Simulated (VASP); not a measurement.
# CsI in VASP: how settings move the LDA single point

The LDA single point of CsI in the zincblende structure is repeated with altered inputs. Which of them can be trusted? This is a trial cell built on a prototype, not taken from a measured structure, and it needn't be the compound's ground state.

The runs shown are made with VASP 6.6.1. PAW datasets, plane waves. Computed, not measured; no magnetism was allowed, and the structure may never have been made.

### 1 Starting point

The cell comes from an earlier relaxation with r2SCAN in another program.

Space group F-43m (No. 216), cubic; a = 8.742 Å in the conventional setting, 83.51 Å³ an atom. Near Cs stand 4 I at 3.79 Å; near I stand 4 Cs at 3.79 Å.

Coordinates:

```
CELL_PARAMETERS angstrom
0.00000 4.37102 4.37102
4.37102 0.00000 4.37102
4.37102 4.37102 0.00000
ATOMIC_POSITIONS crystal
Cs 0.00000 0.00000 0.00000
I 0.25000 0.25000 0.25000
```

### 2 The reference run

Input file INCAR:

```
ENCUT = 520.000000
SIGMA = 0.010000
EDIFF = 1.00e-07
GGA = CA
PREC = Accurate
IBRION = -1
ISIF = 2
ISMEAR = 0
NBANDS = 15
NELM = 120
NSW = 0
LASPH = .TRUE.
LCHARG = .FALSE.
LWAVE = .FALSE.
LREAL = .FALSE.
```

Input file KPOINTS:

```
KPOINTS created by Atomic Simulation Environment
0
Gamma
6 6 6
0 0 0
```

Input file POSCAR:

```
Cs I
 1.0000000000000000
     0.0000000000000000    4.3710249417000000    4.3710249417000000
     4.3710249417000000    0.0000000000000000    4.3710249417000000
     4.3710249417000000    4.3710249417000000    0.0000000000000000
 Cs  I
   1   1
Cartesian
  0.0000000000000000  0.0000000000000000  0.0000000000000000
  2.1855124708500000  2.1855124708500000  2.1855124708500000
```

A file KPOINTS_OPT adds named points for the levels; it doesn't enter the self-consistent loop.

Potentials: the recommended LDA PAW datasets, 16 valence electrons.

Started as:

```bash
$ mpirun -np 1 vasp_std
```

### 3 Try 1

Edit INCAR of step 2 so:

```diff
@@ -9,3 +9,2 @@
 NBANDS = 15
-NELM = 120
 NSW = 0
@@ -15 +14,5 @@
 LREAL = .FALSE.
+NELM = 91
+IMIX = 1
+AMIX = 2.0
+BMIX = 0.0001
```

KPOINTS is that of step 2.

POSCAR is that of step 2.

Before running it: what results should come out? Wanted: for each run, changed; ending; energy change; pressure; electronic steps; usable.

**Answer**, as computed:

| run | changed | ending | energy change (meV/atom) | pressure (GPa) | gap on the mesh (eV; negative: overlap) | electronic steps | time | usable |
| --- | --- | --- | --- | --- | --- | --- | --- | --- |
| ref. | – | converged | 0 | -0.7 | 3.51 | 14 | 58 s | yes |
| 1 | IMIX = 1, AMIX = 2, BMIX = 0.0001 | crashed | – | – | – | 41 | 3.1 min | no |

**Reading.** The altered input gave no result.

Run times: of two timed runs behind this (inputs of 2 atoms; 1 unconverged or failed), the shorter lasted 58 s of wall time and the longer 3.1 min, on one MPI rank of Intel Xeon Platinum 8488C. The hosts were shared with other jobs.
